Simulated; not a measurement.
# A defect in a wire: Pt wire along [100], 4 atoms a period, Ag in place of one Pt, part 4 of 5

What does the defect do to the conductance?

DFT PBE, plane waves, PAW; relaxation of a wire's period (the session's first sound run).

So far, conductance of the lead as this run defines it (G₀): step 3 (the perfect wire, box 8.8 × 8.8 Å) 3.99.

**5. The open system**

This step: DFT PBE, plane waves, PAW; transmission of a junction in a wire.

The cell is now read as a scatterer between two semi-infinite leads, named by two sites one period apart. The scattering states in its self-consistent potential are matched to the leads' states at each energy. One point across is taken, as for a wire in vacuum.

The input, input.yaml:

```yaml
crystal:
  lattice:
    - [8.785, 0.0, 0.0]
    - [0.0, 8.785, 0.0]
    - [0.0, 0.0, 26.8202765694]
  atoms:
    - { symbol: Pt, position: [0.395518807, 0.395518807, 1.0e-10], spin: 0.4 }
    - { symbol: Pt, position: [0.604481193, 0.604481193, 1.0e-10], spin: 0.4 }
    - { symbol: Pt, position: [0.395518807, 0.604481193, 0.0714285711], spin: 0.4 }
    - { symbol: Pt, position: [0.604481193, 0.395518807, 0.0714285711], spin: 0.4 }
    - { symbol: Pt, position: [0.395518807, 0.395518807, 0.1428571431], spin: 0.4 }
    - { symbol: Pt, position: [0.604481193, 0.604481193, 0.1428571431], spin: 0.4 }
    - { symbol: Pt, position: [0.395518807, 0.604481193, 0.2142857141], spin: 0.4 }
    - { symbol: Pt, position: [0.604481193, 0.395518807, 0.2142857141], spin: 0.4 }
    - { symbol: Pt, position: [0.3928081035, 0.3928081035, 0.2927300585], spin: 0.31 }
    - { symbol: Pt, position: [0.5937490402, 0.5937490402, 0.292734589], spin: 0.31 }
    - { symbol: Pt, position: [0.3902149529, 0.5922280041, 0.3726034055], spin: 0.28 }
    - { symbol: Pt, position: [0.5922280041, 0.3902149529, 0.3726034055], spin: 0.28 }
    - { symbol: Pt, position: [0.411466509, 0.411466509, 0.4581148465], spin: 0.54 }
    - { symbol: Ag, position: [0.6958884447, 0.6958884447, 0.3845338491] }
    - { symbol: Pt, position: [0.4867051329, 0.6935851112, 0.4635146392], spin: 0.49 }
    - { symbol: Pt, position: [0.6935851112, 0.4867051329, 0.4635146392], spin: 0.49 }
    - { symbol: Pt, position: [0.4074323038, 0.4074323038, 0.5544615172], spin: 0.07 }
    - { symbol: Pt, position: [0.6039126751, 0.6039126751, 0.5518908992] }
    - { symbol: Pt, position: [0.4057006096, 0.6034916564, 0.6347937482], spin: 0.1 }
    - { symbol: Pt, position: [0.6034916564, 0.4057006096, 0.6347937482], spin: 0.1 }
    - { symbol: Pt, position: [0.395518807, 0.395518807, 0.7142857141], spin: 0.4 }
    - { symbol: Pt, position: [0.604481193, 0.604481193, 0.7142857141], spin: 0.4 }
    - { symbol: Pt, position: [0.395518807, 0.604481193, 0.7857142861], spin: 0.4 }
    - { symbol: Pt, position: [0.604481193, 0.395518807, 0.7857142861], spin: 0.4 }
    - { symbol: Pt, position: [0.395518807, 0.395518807, 0.8571428571], spin: 0.4 }
    - { symbol: Pt, position: [0.604481193, 0.604481193, 0.8571428571], spin: 0.4 }
    - { symbol: Pt, position: [0.395518807, 0.604481193, 0.9285714286], spin: 0.4 }
    - { symbol: Pt, position: [0.604481193, 0.395518807, 0.9285714286], spin: 0.4 }
magnetization:
  spin_polarized: true
kpoints:
  mp_grid: { grid: [1, 1, 3] }
scf:
  occupations: { method: fermi_dirac, width: 0.05 }
hamiltonian:
  xc: pbe
output:
  transmission:
    e_range: [-1.26, 1.26]
    de: 0.035
    kmesh: [1, 1]
    reduced_basis: true
    leads: [[24, 0]]
  dos: { projected: true, e_range: [-4, 3] }
  write_potential: true
  write_density: true
  volumetric_format: npy
  elf: true
basis:
  ecutwfc: "350 eV"
```

Run with:

```sh
dft run input.yaml --threads 4 --pin off --max-ram 16384MiB --backend cpu --events-out ev --progress --plain --runs-dir out
```

Numbers of over 12 decimals in the logs are rounded to 6 here.

The log of the run:

```text
[...]
Crystal: 28 atoms, lattice volume = 2069.888 Å³
Basis set: ecut = 350 eV, 30697 PW (Γ)
Bands: 309, of which v1, the nominal top of the filled ones, is band 253 counted from 1 (252 counted from 0)
Symmetry: 2 space group operations
[...]
k-points: 2 of 3 (time reversal used)
[...]
Starting moments: Σ|m| = 9.37 μB on 26 of 28 sites
[...]
SCF iter   1: F=—  HF=-345665.603755 eV  |F-HF|=—  |Δ(HF+E_count)|=         —  Δρ=1.65e-2 (↑1.65e-2 ↓1.64e-2)  dr2=2.63e1  dr2_m=4.36e-1  M=4.412 μB ∫|m|=4.480 μB  β_m=0.30  ethr=3.10e-3  ⟨swp⟩=6.0  Hψ=4379  notcnv=0  defer=35
[...]
SCF iter  21: F=-345659.655068 eV  HF=-345659.655068 eV  |F-HF|=4.07e-8  |Δ(HF+E_count)|=   4.91e-8  Δρ=7.24e-7 (↑7.24e-7 ↓5.11e-7)  dr2=4.83e-8  dr2_m=3.60e-9  M=12.297 μB ∫|m|=12.785 μB  ethr=1.65e-11  ⟨swp⟩=12.0  Hψ=5385  notcnv=0
SCF 1 converged in 21 iterations: F = -345659.655068 eV  dr2 = 4.83e-8
[...]
transmission: 62 of 372 steps passed
transmission: 93 of 372 steps passed
[...]
transmission: 372 of 372 steps passed
[...]
SCF iter   3: F=—  HF=-345659.662266 eV  |F-HF|=—  |Δ(HF+E_count)|=   1.62e-1  Δρ=9.03e-4 (↑5.83e-4 ↓9.03e-4)  dr2=5.33e-1  dr2_m=1.95e-3  M=11.740 μB ∫|m|=12.687 μB  ethr=1.98e-7  ⟨swp⟩=1.0  Hψ=3999  notcnv=0
an SCF along what the orbitals of the run's state read of its open shells (or to have them read: on a GPU, or by another smearing), with the run's symmetry operations kept, reached no lower state that the run goes on to. This is no proof of a minimum
WARN: The output density's exchange-correlation potential varies sharply where the density is thin. Do not read a vacuum level from v_tot or v_xc, or from such a field of the output density. On a cell that repeats whose density bears no net charge and no dipole along the vacuum's axis use v_es (v_loc + v_h of the components); under efield.dipole_correction with no amplitude use v_es + v_field, which holds any externa [...]
SCF converged after 21 iterations
Magnetization: 12.2965 μB (258.6483 up, 246.3517 down)
Absolute magnetization: 12.7876 μB (∫|ρ↑−ρ↓|, with the PAW one-centre terms)
[...]
Per-site moments (μB) at R_I (Å): [(0.398414, 1.070900), (0.405943, 1.070900), (0.387300, 1.070900), (0.387300, 1.070900), (0.380129, 1.070900), (0.392321, 1.070900), (0.378568, 1.070900), (0.378568, 1.070900), (0.326024, 1.029791), (0.330430, 1.029791), (0.287351, 1.035286), (0.287351, 1.035286), (0.608489, 1.059762), (0.022902, 1.142567), (0.568638, 1.059762), (0.568638, 1.059762), (0.063307, 1.007333), (0.027709, 1.007333), (0.105587, 1.013648), (0.105587, 1.013648), (0.336552, 1.070900), (0.336107, 1.070900), (0.379861, 1.070900), (0.379861, 1.070900), (0.384559, 1.070900), (0.387922, 1.070900), (0.402572, 1.070900), (0.402572, 1.070900)]
Free energy (F): -345659.655068 eV
[...]
Internal energy: -345659.257907 eV  (E = F + TS)
E sigma→0 (E₀):  -345659.456487 eV
Entropy (-TS):   -0.397160 eV (-14.184 meV/atom)
Fermi energy:    0.792013 eV
[...]
--- Band table (eV) ---
  k-point 0 ↑: bands = [... 249 lower, 0.4549, 0.4956, 0.5162, 0.5448, 0.5533, 0.5962, 0.6381, 0.6611, ... 52 higher]
  k-point 1 ↑: bands = [... 249 lower, 0.4706, 0.4936, 0.5015, 0.5134, 0.5453, 0.6092, 0.6934, 0.6994, ... 52 higher]
  k-point 0 ↓: bands = [... 249 lower, 0.9471, 0.9710, 0.9781, 1.0134, 1.0904, 1.0928, 1.1523, 1.1718, ... 52 higher]
  k-point 1 ↓: bands = [... 249 lower, 0.9406, 0.9979, 1.0114, 1.0277, 1.0946, 1.1127, 1.1643, 1.1799, ... 52 higher]
--- Transmission ---
  basis      : 561 plane waves across, 31 finite elements along
  points     : 1, standing for a mesh of 1 x 1
[...]
crystal 0  : Pt4, at the sites [24, 0], period 3.8315 Å, over 15.33 Å; its Hamiltonian steps by up to 395.4 meV: too much for a lead, lay more layers or, if its atoms are ordered, name the step of that order
[...]
filled         : 7.4 meV over the level at which it is neutral
    channels       : 4.000000e0 up, 4.000000e0 down
[...]
junction   : crystal 0 to crystal 0, -0.26 to 22.73 Å
    transmission   : 1.599383e0 up, 2.490792e0 down
    error estimate : 3.675318e-4 up, 1.188789e-3 down from the reduction of the transverse basis, at the most 8.556148e-3 at -0.595000 eV
    conductance    : 2.0005e14 S/m² at 300 K (1.9957e14 on every other energy)
    error estimate : 0.2 % from the energy spacing and 0.1 % from band edges of the leads and from resonances (wavevectors taken as independent; lower de), 0.2 % from the reduction of the transverse basis, 88.2 % from the steps of its leads' Hamiltonians or their offsets (lay more layers), 0.3 % from the distance to neutral
    resistance     : 2.2504e-3 Ω µm² beyond half of each lead's own
```

Elapsed: 13 min, on 4 threads of Arm Neoverse V2, shared host; peak memory 7.4 GiB.

Numbers from this step:

- energy at zero smearing: -345659.4565 eV
- total moment: 12.30 μB
- absolute moment: 12.79 μB
- transmission at the energy nearest the Fermi level, spin up: 1.599
- transmission at the energy nearest the Fermi level, spin down: 2.491
- step of the lead's Hamiltonian: 395.4 meV
- conductance of the junction: 1.993 G₀

The transmission by energy, zero at the Fermi level:

```
energy (eV)  spin up  spin down
      -1.26    0.717      0.440
      -1.16     1.81     0.0103
      -1.01     1.74      0.443
      -0.98     1.85       1.02
      -0.91     1.16       1.56
      -0.77     1.10       1.36
      -0.67    0.991       1.67
      -0.53    0.687      0.217
      -0.42     1.75      0.514
      -0.39     1.95      0.821
      -0.32    0.881      0.520
      -0.17     1.36     0.0338
      -0.14     1.67       1.55
      -0.07     1.47       2.36
       0.00     1.60       2.49
       0.04     1.62       2.49
       0.07     1.49       2.51
       0.17     1.18       2.33
       0.32     1.35       1.44
       0.42     1.67       1.20
       0.53     1.92       2.42
       0.67     2.06       2.55
       0.77     2.08       2.28
       0.91     2.12       2.17
       1.01     2.15       2.09
       1.16     2.17       2.09
       1.26     2.19       2.10
```

The open channels of the lead by energy, zero at the Fermi level:

```
energy (eV)  spin up  spin down
     -1.190        3          1
     -1.085        3          1
     -1.015        3          1
     -0.910        2          3
     -0.805        3          3
     -0.700        3          3
     -0.595        7          3
     -0.490        5          3
     -0.385        4          3
     -0.315        2          3
     -0.210        2          1
     -0.105        4          4
      0.000        4          4
      0.105        4          4
      0.210        4          4
      0.315        4          4
      0.385        4          2
      0.490        4          3
      0.595        4          4
      0.700        4          4
      0.805        3          4
      0.910        3          4
      1.015        3          3
      1.085        3          3
      1.190        3          3
```

Projected DOS an atom over height of the atomic layer and energy from the Fermi level. Layers: Pt2 Pt2 Pt2 Pt2 Pt2 AgPt2 Pt3 Pt2 Pt2 Pt2 Pt2 Pt2 Pt2 (hydrogen named only where alone); broadened by a Gaussian of 0.15 eV, since few k-points sample the long cell.

Ten even steps from '_' (0.19 states/eV) to '@' (4.21 states/eV), each cell a mean:
```
__________________________
__________________________
........________....__....
::::..::::..::....::::::::
::::------::----------::::
--------::..--------------
++++++====--------++++++++
%%%%%%####++++**++##%%%%%%
%%##%%%%@@##**@@@@%%%%##%%
----==++%%++**##@@++==----
::::--++**--++++##**--::::
********==--++--==********
****++==----**==--==++****
----------::--++----------
::::::::::::::==--::::::::
........::::..::::........
......::--==::::--::......
::::::====**==----==::::::
======++==++====--++======
==++++++--==::::--==++====
======--::++::::----======
======----@@**==++--======
```
Columns: height of the atomic layer (Å) from 2.7e-9 to 24.9 (not evenly spaced); rows upwards: energy from the Fermi level (eV) from -3.98 to 1.47.

Site moment by element, in μB:

```
element  atoms   mean  spread (r.m.s.)  least  largest
     Pt     27  0.348            0.136  0.028    0.608
     Ag      1  0.023            0.000  0.023    0.023
```

The atoms farthest from the mean of their element:

```
atom        x, y, z (Å)  site moment (μB)
Pt18  5.31, 5.31, 14.80             0.028
Pt17  3.58, 3.58, 14.87             0.063
Pt13  3.61, 3.61, 12.29             0.608
Pt19  3.56, 5.30, 17.03             0.106
Pt20  5.30, 3.56, 17.03             0.106
Pt16  6.09, 4.28, 12.43             0.569
Pt15  4.28, 6.09, 12.43             0.569
Pt11   3.43, 5.20, 9.99             0.287
```

Spin density in the ca plane at fractional y = 0.694, with atoms of Ag and Pt within 0.2 Å of it.

Ten even steps from '0' (0.00 e/Å³) to '9' (0.20 e/Å³), each cell a mean:
```
00000000000000000000000000000000000000000000
00000000000000000000000000000000000000000000
00000000000000000000000000000000000000000000
00000000000000000000000000000000000000000000
00000000000000000000000000000000000000000000
00001110000000000000000000000000000000000000
00013421000000122100000000000000000000000000
00026841000000144200000000000000000000000000
00025731000000145200000000000000000000000000
00011110000000011000000000001000000000000000
00001000000000000000000000026520000000000000
00000000000000000000000000249971000000000000
00000000000000000000000000389641000000000000
10000000000100000000000000135420000000000000
42000000024200000000011100012310000000001100
83100000159510000000144200001100000000001210
53100000145410000000133200000000000000001100
21000000012100000000111100000000000000000000
00000000000000000000000000000000000000000000
00000000000000000000000000000000000000000000
00000000000000000000000000000000000000000000
00000000000000000000000000000000000000000000
00000000000000000000000000000000000000000000
00000000000000000000000000000000000000000000
```
Columns run along c (16.0 Å, from fractional 0.08 to 0.68 of the cell), rows up along a (8.8 Å). Atoms in or near the plane, at fractional coordinates: Ag at (0.38, 0.70), Pt at (0.46, 0.49).

Valence density in the ca plane at fractional y = 0.694, with atoms of Ag and Pt within 0.2 Å of it. It is the smooth field of the valence electrons, not physical close to the nuclei.

Ten steps, logarithmic in the rise over the least value, from '0' (0 e/Å³) to '9' (15 e/Å³), each cell a mean:
```
00000000000000000000000000000000000000000000
00000000000000000000000000000000000000000000
00000000000000000000000000000000000000000000
00000000000000000000011110000000000000000000
00000000000000000000134431000000000000000000
00000000000000000001357763100000000000000000
00011111000000011111489984110000011111000000
00123331100000122222479984211111123332100000
00135542100001244322368863222211235542100000
01235642100011345421234432234432235653100001
11134432111111244321112222467753234442111111
21122322122211222211112112589874222321112221
33211111234321111111233222589874211111124432
54211011345531100011344322467753100001135543
54210001356531000001344322245431000000135543
43210001244421000001234321112210000000123432
22100000122210000000122110000000000000011211
10000000011100000000001000000000000000000000
00000000000000000000000000000000000000000000
00000000000000000000000000000000000000000000
00000000000000000000000000000000000000000000
00000000000000000000000000000000000000000000
00000000000000000000000000000000000000000000
00000000000000000000000000000000000000000000
```
Columns run along c (16.0 Å, from fractional 0.08 to 0.68 of the cell), rows up along a (8.8 Å). Atoms in or near the plane, at fractional coordinates: Ag at (0.38, 0.70), Pt at (0.46, 0.49).

ELF in the ca plane at fractional y = 0.694, with atoms of Ag and Pt within 0.2 Å of it. It is the smooth field of the valence electrons, not physical close to the nuclei.

Ten even steps from '0' (0.00) to '9' (0.75), each cell a mean:
```
00000000000000000000000000000000000000000000
00000000000000000000000000000000000000000000
00000000000000000000111111100000000000000000
00000000000000000011112221111111000000000000
00011111000000001111234432111111100000000000
01112221100000111222357753122211110001100001
01222222210011112232479974222222211112210001
12334443210012222332479973223222332233321012
12345654221123344443357752233333345554321112
22346753222223456533234432345543346764321222
33335643333333456432222223478853445653323333
43334443344333344333333233589873344433334443
54333333345433333333344333489874333332335543
64322223456532222223455434478864322222346754
65321123466643211123456444356543211112346654
54321113445443210123344433334332100012333333
33221012333332100012222233222221100001221112
22210001222221100011111122111110000001110011
11100001111111000001111111110000000000000000
11000000001000000000000000000000000000000000
00000000000000000000000000000000000000000000
00000000000000000000000000000000000000000000
00000000000000000000000000000000000000000000
00000000000000000000000000000000000000000000
```
Columns run along c (16.0 Å, from fractional 0.08 to 0.68 of the cell), rows up along a (8.8 Å). Atoms in or near the plane, at fractional coordinates: Ag at (0.38, 0.70), Pt at (0.46, 0.49).

By hand: the program gives 2.0005 × 10^14 S/m² over the cell's cross-section of 77.18 Å² = 7.718 × 10^-19 m², so one cell conducts 1.544 × 10^-4 S. Divided by G0 = 2e²/h = 7.748 × 10^-5 S this is 1.99 G0, a resistance of 6.48 kΩ.

The conductance is 1.99 G₀, with 4 spin-up and 4 spin-down channels open in the lead. The lead's Hamiltonian steps by 395.4 meV, which the program calls too much for a lead. The largest term of the program's error estimate is 88 %.

(Continued in part 5 of 5.)

[Logs are printed without paths, hosts, clocks, repeated set-up lines and the standing remarks that a program may print on its own settings, such as how far it seeks lower states.]

[Hosts, paths, dates, database ids (printed as entryN), source tags and the programs' standing remarks are cut or masked in the printed files.]
